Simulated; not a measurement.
An input:

```yaml
crystal:
  lattice:
    - [5.99797304, 0.0, 0.0]
    - [-2.99898652, 5.1943970239, 0.0]
    - [0.0, 0.0, 3.5779268928]
  atoms:
    - { symbol: Yb, position: [0.0, 1.0, 0.0] }
    - { symbol: Yb, position: [0.3333333333, 0.6666666667, 0.5] }
    - { symbol: Yb, position: [0.6666666667, 0.3333333333, 0.5] }
hamiltonian:
  xc: blyp
  pseudopotentials:
    kind: paw
    paw:
      Yb: "pseudopotentials/Yb.paw"
basis:
  ecutwfc: 420
  fft_grid_basis: typed
kpoints:
  mp_grid: { grid: [8, 8, 12], shift: [0, 0, 0] }
magnetization:
  spin_polarized: false
scf:
  occupations: { method: fermi_dirac, width: 0.1 }
```

and its output:

```
Engine: dft, aarch64-unknown-linux-gnu
Pseudopotentials: kind: paw
Pseudopotential: Yb, paw, valence charge 24, recommended cutoff 420 eV (normal) 
Functional definition: BLYP
  parameter beta = 0.0042
  parameter a = 0.04918
  parameter b = 0.132
  parameter c = 0.2533
  parameter d = 0.349
  exchange = b88_x(beta = beta)
  correlation = lyp_c(a = a, b = b, c = c, d = d)
Crystal: 3 atoms, lattice volume = 111.473 Å³
Basis set: ecut = 420 eV, 2153 PW (Γ), exchange–correlation on 90×90×48 points (8 copies of the dense FFT grid, shifted against one another)
Bands: 44, of which v1, the nominal top of the filled ones, is band 36 counted from 1 (35 counted from 0)
Symmetry: 24 space group operations
Space group: P6/mmm (ITA 191), of the structure as read, at distance tolerance 4.8e-5 Å
k-points: 70 of 768
Non-local potential: Yb, projectors of the file, l = 0: 3, l = 1: 2, l = 2: 2, l = 3: 3
PAW form: soft (Blöchl's): semilocal exchange-correlation on the pseudo side does not see the compensation charge
PAW frozen core: Yb, regenerated for the run's functional, and the local potential with it (the file was generated under x = pbe(κ = 0.804, μ = 0.2195149727645171), c = pbe(β = 0.06672455060314922))
PAW one-centre angular grid: Yb, 590 points (default); XC on 64 Gauss nodes
Initial density: superposition of atomic densities (neutral atoms: chi_scale 0, normalization atom), corrected by the library's trained network
Initial wavefunctions: pseudopotential atomic-orbital guess
Functional: x = b88, c = lyp
SCF iter   1: F=—  HF=-41454.896227 eV  |F-HF|=—  |Δ(HF+E_count)|=         —  Δρ=4.81e-3  dr2=3.14e-2  ethr=1.77e-3  ⟨swp⟩=6.6  Hψ=12758  notcnv=0
SCF iter   2: F=—  HF=-41454.884268 eV  |F-HF|=—  |Δ(HF+E_count)|=   1.20e-2  Δρ=3.27e-3  dr2=1.73e-2  ethr=4.37e-5  ⟨swp⟩=1.8  Hψ=5335  notcnv=0
SCF iter   3: F=—  HF=-41454.881433 eV  |F-HF|=—  |Δ(HF+E_count)|=   2.83e-3  Δρ=1.58e-3  dr2=4.02e-3  ethr=2.41e-5  ⟨swp⟩=2.5  Hψ=5310  notcnv=0
SCF iter   4: F=—  HF=-41454.881790 eV  |F-HF|=—  |Δ(HF+E_count)|=   3.57e-4  Δρ=5.83e-4  dr2=5.73e-4  ethr=5.58e-6  ⟨swp⟩=1.1  Hψ=3102  notcnv=0
SCF iter   5: F=—  HF=-41454.881814 eV  |F-HF|=—  |Δ(HF+E_count)|=   2.37e-5  Δρ=1.95e-4  dr2=3.20e-5  ethr=7.95e-7  ⟨swp⟩=2.1  Hψ=5686  notcnv=0
SCF iter   6: F=—  HF=-41454.881833 eV  |F-HF|=—  |Δ(HF+E_count)|=   1.86e-5  Δρ=6.71e-5  dr2=5.88e-6  ethr=4.45e-8  ⟨swp⟩=2.1  Hψ=5689  notcnv=0
SCF iter   7: F=—  HF=-41454.881838 eV  |F-HF|=—  |Δ(HF+E_count)|=   5.14e-6  Δρ=2.38e-5  dr2=7.42e-7  ethr=8.16e-9  ⟨swp⟩=2.0  Hψ=5707  notcnv=0
SCF iter   8: F=—  HF=-41454.881839 eV  |F-HF|=—  |Δ(HF+E_count)|=   9.86e-7  Δρ=1.07e-5  dr2=1.55e-7  ethr=1.03e-9  ⟨swp⟩=2.2  Hψ=5747  notcnv=0
SCF iter   9: F=—  HF=-41454.881839 eV  |F-HF|=—  |Δ(HF+E_count)|=   7.10e-8  Δρ=4.79e-6  dr2=2.24e-8  ethr=1.39e-10  ⟨swp⟩=3.6  Hψ=8734  notcnv=0
SCF iter  10: F=-41454.881839 eV  HF=-41454.881839 eV  |F-HF|=1.88e-9  |Δ(HF+E_count)|=   1.28e-8  Δρ=2.02e-6  dr2=3.95e-9  ethr=3.12e-11  ⟨swp⟩=4.0  Hψ=9788  notcnv=0
SCF 1 converged in 10 iterations: F = -41454.881839 eV  dr2 = 3.95e-9
SCF converged after 10 iterations
Free energy (F): -41454.881839 eV
Harris-Foulkes:  -41454.881839 eV  (|F-HF|=1.88e-9)
Internal energy: -41454.634141 eV  (E = F + TS)
E sigma→0 (E₀):  -41454.757990 eV
Entropy (-TS):   -0.247698 eV (-82.566 meV/atom)
Fermi energy:    10.720585 eV
--- Per-component energies (eV) ---
  E_band       = -8.787209
  E_kinetic    = 1060.292679
  E_local      = -19087.795016  (includes V_loc(G=0)·N_el)
  E_nonlocal   = 1639.842543
  E_hartree    = 8306.803472
  E_xc         = -480.470974
  E_vxc        = -597.454136  (∫ρ·V_xc dr)
  E_paw        = -22141.334277  (= ΣΔE_a)
  E_vpaw       = 362.728581  (= ΣTr[D̂ρ^β])
  E_aug_tail   = 0.000008  (compensation charges beyond the density's cutoff)
  E_ewald      = -10752.021288
  E_core_change = 0.048712  (= ΣΔE_core)
  E_smearing   = -0.247698  (= −TS)
  E_closure    = 0.000000  (closes the sum)
  Σ components = -41454.881839   (vs F -41454.881839, Δ=0.00e0)
```

Run time: the run behind this (3 atoms in its input) took 20 s of wall time on 2 threads (processor not recorded). The program was a development build.
